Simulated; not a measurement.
Theory: DFT PBE, scalar-relativistic, plane waves, PAW. All cells share a 420 eV cutoff and Γ-centred k meshes spaced at most about 0.3 Å⁻¹ (about 0.25 or finer for metals, 2π included). Spin is collinear in cells that carry moments; the others ran without spin or lost their moments.

Each guess is relaxed in cell and atoms at zero pressure, on a coarse mesh first where it starts far from rest and then on a converged one. The steps can't lower the symmetry of the start, but it can rise. Energies are static (0 K, no zero-point motion).

Two unrelaxed guesses for ZrGa2S2:

A.

Space group P6/mmm (No. 191). a = 5.146 Å, b = 5.146 Å, c = 4.769 Å, α = 90.00°, β = 90.00°, γ = 120.00°
```
atom  site  symmetry       x       y       z
  Zr    1a     6/mmm  0.0000  0.0000  0.0000
  Ga    2d      -6m2  0.3333  0.6667  0.5000
   S    2c      -6m2  0.3333  0.6667  0.0000
```

B.

Space group P4/mmm (No. 123). a = 4.469 Å, b = 4.469 Å, c = 5.807 Å, α = 90.00°, β = 90.00°, γ = 90.00°
```tsv
atom	site	symmetry	x	y	z
Zr	1a	4/mmm	0.0000	0.0000	0.0000
Ga	2h	4mm	0.5000	0.5000	0.2131
S	2f	mmm.	0.5000	0.0000	0.0000
```

Task: Which guess leads to the lower structure, and by how much?

Result: A ends lower, by 91 meV/atom. A: P6/mmm at 21.9 Å³/atom → P6/mmm at 19.7 Å³/atom; B: P4/mmm at 23.2 Å³/atom → P4/mmm at 28.0 Å³/atom. Counting S atoms around Ga and Zr (those within 1.25 times the shortest such distance or 1.15 times the sum of covalent radii; the shortest distance is added where it is long for a bond), the end of A has Zr 6, Ga 2 and the end of B has Zr 4, Ga 4 from 2.9 Å. End of A. Conventional cell: a = 4.675 Å, c = 5.214 Å. Around Zr lie 6 S at 2.70 Å; Ga has 2 S at 2.61 Å and 3 Ga at 2.70 Å; around S lie 2 Ga at 2.61 Å, 3 S at 2.70 Å and 3 Zr at 2.70 Å. End of B. Conventional cell: a = 5.087 Å, c = 5.415 Å. Zr has 4 S at 2.54 Å; Ga is surrounded by 2 Ga at 2.68–2.73 Å and 4 S at 2.88 Å; S has 2 Zr at 2.54 Å and 4 Ga at 2.88 Å.

Ends held by symmetry can be saddle points. Neither end is the lowest form computed: that has space group P4mm (No. 99) and lies 173 meV/atom below the better end. Another magnetic order may lie lower. Some structure types and database cells were kept out of the candidates from the start, so a known form may be missing.
